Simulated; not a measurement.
Notes on Cs₂TiBr₆

```
CELL_PARAMETERS angstrom
0.00000 5.08437 5.08437
5.08437 0.00000 5.08437
5.08437 5.08437 0.00000
ATOMIC_POSITIONS crystal
Ti 0.00000 0.00000 0.00000
Cs 0.25000 0.25000 0.25000
Cs 0.75000 0.75000 0.75000
Br 0.76500 0.23500 0.23500
Br 0.23500 0.76500 0.23500
Br 0.23500 0.76500 0.76500
Br 0.76500 0.23500 0.76500
Br 0.23500 0.23500 0.76500
Br 0.76500 0.76500 0.23500
```

Level: PBE, no spin polarisation; 420 eV; 5×5×5 Γ-centred mesh; gaussian occupations (width 0.0553 eV); the program, fixed geometry.

Task: What is the character of the valence top and the conduction bottom?

Result: Within 0.7 eV of the edges, the states project mainly on Br p (98 %) below the gap and on Ti d (78 %) and Br p (19 %) above it.

Task: Which element gives electrons and which takes them?

Result: Bader charges in e: Cs +0.81, Ti +1.81, Br -0.57. In the mean Ti gives up most and Br takes most.

Task: What do density and ELF say about some of the short contacts?

Result: Ti–Br at 2.39 Å: least valence density 0.53 e/Å³ and ELF 0.31 there. Cs–Br at 3.60 Å: least valence density 0.07 e/Å³ and ELF 0.05 there, a closed-shell (ionic or weak) contact. These are pseudo-fields; inside the PAW spheres they differ from the all-electron ones.

Task: Is the cell too large or too small?

Result: The pressure is 8.4 GPa (compression positive), so with the atoms held at these fractions the cell would first expand; the forces are large, so a full relaxation may end otherwise.

Task: Is there a gap, and of what kind?

Result: The gap is 1.68 eV, indirect (the least direct gap found is 1.72 eV).

Origin: a known structure type with other elements, at an estimated volume, so it need not be a known compound. Caveats: atoms or cell far from equilibrium.

Timing: the run behind this (9 atoms in its input) took 2.2 min on one thread (processor not recorded). The program was a development build.
